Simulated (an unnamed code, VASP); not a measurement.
# Cross-check of Si27PC26 (P_C) between VASP and the unnamed code, part 2 of 2

Wanted: the spread between two codes on one cell, functional and k mesh. The structure shown is the start of the unnamed-code relaxation below; VASP solves that cell, so the two are compared at the walk's first step.

VASP 6.6.1 and the unnamed code.

So far: The starting structure; the unnamed code: relaxation, r2SCAN.

## Step 3: VASP: single point, r2SCAN, start cell

Level of this step: r2SCAN; plane waves and PAW (Si, C, P) (VASP).

The same cell, functional and mesh now go to VASP, with its own data sets.

Lines of VASP's logs that name or quote its potential files are left out.

Input file INCAR:

```
SYSTEM = Si27PC26
PREC = Accurate
ENCUT = 580
EDIFF = 1E-06
NELM = 120
ISMEAR = 0
SIGMA = 0.01
LREAL = Auto
ALGO = Normal
METAGGA = R2SCAN
LASPH = .TRUE.
NELECT = 218
NBANDS = 152
LORBIT = 11
LWAVE = .FALSE.
LCHARG = .FALSE.
ISIF = 2
ISYM = 0
GGA_COMPAT = .FALSE.
EFERMI = MIDGAP
LMIXTAU = .TRUE.
KPAR = 4
```

Input file POSCAR:

```
Si27PC26
1.0
    0.0000000000      6.5348887282      6.5348887282
    6.5348887282      0.0000000000      6.5348887282
    6.5348887282      6.5348887282      0.0000000000
Si C P
27 26 1
Direct
    0.0010288622      0.9948016712      0.9987855187
    0.9959529533      0.9969808208      0.3388766193
    0.9967739313      0.9956392525      0.6700484403
    0.0026374588      0.3268093136      0.0010862465
    0.0035325774      0.3370709268      0.3280150725
    0.0037065666      0.3367804857      0.6650045901
    0.9956792684      0.6721804583      0.9973106658
    0.0011873959      0.6689683148      0.3268061001
    0.9994086357      0.6730409167      0.6631267463
    0.3378169226      0.9943342570      0.0022701228
    0.3381814277      0.9979868058      0.3282439976
    0.3378535721      0.9988066361      0.6689497988
    0.3275924945      0.3321930319      0.0028887255
    0.3397264425      0.3306138161      0.3328242592
    0.3305203944      0.3399254513      0.6649029816
    0.3339652886      0.6606499635      0.0046216548
    0.3391229127      0.6617000962      0.3330156932
    0.3328787360      0.6692252434      0.6606359618
    0.6686230144      0.9941616450      0.9993823919
    0.6603310599      0.0010757643      0.3346574197
    0.6729285965      0.9988502482      0.6625389781
    0.6705433225      0.3367247847      0.9946929471
    0.6632673761      0.3352050190      0.3294973472
    0.6605422341      0.3332615276      0.6707214434
    0.6658248030      0.6700505827      0.9940840615
    0.6609125541      0.6712074501      0.3353676078
    0.6646446758      0.6724356271      0.6621330798
    0.0853237941      0.0804762746      0.0885645531
    0.0800444387      0.0820051453      0.4147739331
    0.0881858168      0.0853811783      0.7446799330
    0.0809824041      0.4208695992      0.0783064596
    0.0894722197      0.4133588363      0.4135326725
    0.0828773867      0.4180912046      0.7442320294
    0.0862971083      0.7466939688      0.0791017294
    0.0860330640      0.7482279658      0.4210855937
    0.0872498406      0.7474107369      0.7535563657
    0.4176714575      0.0771129427      0.0875594863
    0.4214766486      0.0838200959      0.4172695379
    0.4114000424      0.0855511889      0.7482657629
    0.4186886899      0.4150362941      0.0882226192
    0.4178381015      0.4212021986      0.7503334340
    0.4180351975      0.7473581729      0.0790263647
    0.4167770276      0.7446046448      0.4165294335
    0.4165800082      0.7492505540      0.7557856308
    0.7490318816      0.0884691422      0.0778922215
    0.7475507546      0.0864386562      0.4117188696
    0.7503981634      0.0773886934      0.7508159211
    0.7438966755      0.4211334140      0.0841282879
    0.7484724229      0.4181026049      0.4219155237
    0.7505105602      0.4155862652      0.7556211292
    0.7551763626      0.7477033968      0.0785524469
    0.7544683934      0.7439759424      0.4167109974
    0.7557699458      0.7495903456      0.7496345697
    0.4147592427      0.4154559646      0.4231540299
```

Input file KPOINTS:

```
Points of the shifted mesh
8
Reciprocal
 0.2500000000  0.2500000000  0.2500000000 1
 0.2500000000  0.2500000000  0.7500000000 1
 0.2500000000  0.7500000000  0.2500000000 1
 0.2500000000  0.7500000000  0.7500000000 1
 0.7500000000  0.2500000000  0.2500000000 1
 0.7500000000  0.2500000000  0.7500000000 1
 0.7500000000  0.7500000000  0.2500000000 1
 0.7500000000  0.7500000000  0.7500000000 1
```

PAW data sets: Si, C and P (PBE family, release 64).

Launch:

```console
$ mpirun -np 8 vasp_std
```

Numbers of over 12 decimals in the logs are rounded to 6 here.

Log:

```text
[banner, memory and clock lines left out]
running    8 mpi-ranks, on    1 nodes
[...]
|                                                                             |
|           W    W    AA    RRRRR   N    N  II  N    N   GGGG   !!!           |
|           W    W   A  A   R    R  NN   N  II  NN   N  G    G  !!!           |
|           W    W  A    A  R    R  N N  N  II  N N  N  G       !!!           |
|           W WW W  AAAAAA  RRRRR   N  N N  II  N  N N  G  GGG   !            |
|           WW  WW  A    A  R   R   N   NN  II  N   NN  G    G                |
|           W    W  A    A  R    R  N    N  II  N    N   GGGG   !!!           |
|                                                                             |
|     For optimal performance we recommend to set                             |
|       NCORE = 2 up to number-of-cores-per-socket                            |
|     NCORE specifies how many cores store one orbital (NPAR=cpu/NCORE).      |
|     This setting can greatly improve the performance of VASP for DFT.       |
[...]
DAV:   5    -0.581154424269E+03   -0.34855E-01   -0.34813E-01  3000   0.137E+00BRMIX: very serious problems
 the old and the new charge density differ
 old charge density:   217.00000 new  218.00000
BRMIX: very serious problems
 the old and the new charge density differ
 old charge density:   217.00000 new  218.00000
BRMIX: very serious problems
 the old and the new charge density differ
 old charge density:   217.00000 new  218.00000
BRMIX: very serious problems
 the old and the new charge density differ
 old charge density:   217.00000 new  218.00000
    0.490E+01
DAV:   6    -0.520602149987E+03    0.60552E+02   -0.14087E+02  2816   0.229E+01    0.295E+01
DAV:   7    -0.493833119314E+03    0.26769E+02   -0.10835E+01  2776   0.812E+00    0.118E+01
DAV:   8    -0.497303327013E+03   -0.34702E+01   -0.12956E+01  2808   0.866E+00    0.596E+00
DAV:   9    -0.499837277068E+03   -0.25340E+01   -0.29573E+00  2736   0.492E+00    0.251E+00
[...]
DAV:  21    -0.500868448249E+03   -0.11888E-03   -0.73509E-05  2928   0.236E-02    0.483E-02
DAV:  22    -0.500868452306E+03   -0.40571E-05   -0.66619E-06  2712   0.688E-03    0.543E-02
DAV:  23    -0.500868452108E+03    0.19805E-06   -0.48177E-07  1432   0.224E-03
   1 F= -.50086845E+03 E0= -.50086845E+03  d E =-.905952E-13
```

From OUTCAR (step 3):

```text
  Total       38.8048949     38.4963353     38.9836801      0.3766010     -4.1167714     -5.6037793
  in kB      111.3916167    110.5058790    111.9048295      1.0810543    -11.8174221    -16.0859614
  external PRESSURE =     111.2674417 kB  Pullay stress =       0.0000000 kB

 POSITION                                       TOTAL-FORCE (eV/Angst)
 -----------------------------------------------------------------------------------
     13.02787      6.53368      6.50764         0.743204     -0.118338      1.204846
      8.72968      8.72296     13.02360        -0.522516     -0.455569      0.841693
     10.88508     10.89250     13.02020        -0.008279      0.030382      1.803209
      2.14276      0.02433      2.15290         0.488162     -0.823526      0.197769
      4.34626      2.16663      2.22581         0.007292      0.088879     -1.324152
      6.54655      4.36995      2.22505        -0.914659     -0.748562     -1.306075
     10.90994     13.02397     10.89928        -1.026990      1.220978     -0.140963
      6.50727      2.14340      4.37939         0.081264      1.191048     -0.227373
      8.73171     10.86448     10.92927        -0.431015      1.435781     -0.638778
      6.51270      2.22243      8.70546         0.175012     -1.255666     -0.171109
      8.66677      4.35502      8.73171         1.481285      0.194565     -1.130431
     10.89860      6.57935      8.73493        -0.224351     -1.079474     -0.942065
      2.18972      2.15966      4.31162        -0.083839      0.645643      0.838806
      4.33549      4.39504      4.38060        -5.324406     -5.471920     -5.611488
[...]
-----------------------------------------------------------------------------------
    total drift:                               -0.005084      0.005414     -0.013728

  FREE ENERGIE OF THE ION-ELECTRON SYSTEM (eV)
  ---------------------------------------------------
  free  energy   TOTEN  =      -500.8684521083 eV

  energy  without entropy=     -500.8684521083  energy(sigma->0) =     -500.86845211

[... 1 further part left out ...]
```

The run ends at a pressure of 11.13 GPa, with forces up to 12 eV/Å.

## Step 4: Differences

Known differences besides the potentials themselves: VASP keeps PBE cores, the unnamed code makes them for the functional; fixed occupations in the unnamed code, narrow Gaussian smearing in VASP; the cutoff is 500 eV in the unnamed code and 580 eV in VASP (PREC = Accurate, projectors in real space). Total energies have different zeros and are not compared.

Forces on 7 of the 54 atoms, those with the largest forces and the largest differences (eV/Å; atoms numbered as in POSCAR):

| atom | unnamed code x, y, z | VASP x, y, z |
| --- | --- | --- |
| Si14 | -5.398, -5.541, -5.678 | -5.324, -5.472, -5.611 |
| Si15 | 7.126, 7.402, -7.406 | 7.027, 7.306, -7.305 |
| Si17 | 5.918, -6.910, 5.850 | 5.844, -6.825, 5.769 |
| Si20 | -1.350, 0.657, 1.431 | -1.342, 0.652, 1.427 |
| Si23 | -5.430, 6.235, 6.252 | -5.352, 6.167, 6.174 |
| C39 | 0.488, 1.833, 1.255 | 0.482, 1.832, 1.246 |
| P54 | -1.694, -0.914, 0.527 | -1.669, -0.901, 0.527 |

The forces differ by 23 meV/Å r.m.s., which is 1.2 % of the r.m.s. force of 1.867 eV/Å (both taken over all components). VASP's last cycles still show a density residual of 5e-03, so its state may not be settled. The cell carries a charge of -1 e against a uniform background, so its pressure also hangs on how the neutralising background is counted, and in a defect's cell a gap may be the spacing between its levels.

## Step 5: What came out

| Property | Result |
| --- | --- |
| r.m.s. force difference (single point, r2SCAN, start cell) | 1.2 % of the r.m.s. force |

In words: The r.m.s. force difference is 1.2 % of the r.m.s. force (single point, r2SCAN, start cell), within the 3 % picked in this series as the mark of a large difference. VASP runs on this material, other cells and data sets included, that failed, so that no pair exists: single point, r2SCAN (timeout). How closely two codes agree says nothing of how well the functional describes the real material.

[Lines on the potential files, build, host, timing and source positions are cut from VASP's logs without a mark.]

[Logs are printed without paths, hosts, clocks, repeated set-up lines and the standing remarks that a program may print on its own settings, such as how far it seeks lower states.]

[Hosts, paths, dates, database ids (printed as entryN), source tags and the programs' standing remarks are cut or masked in the printed files.]

[VASP runs that did not converge can be left out without a line of their own.]
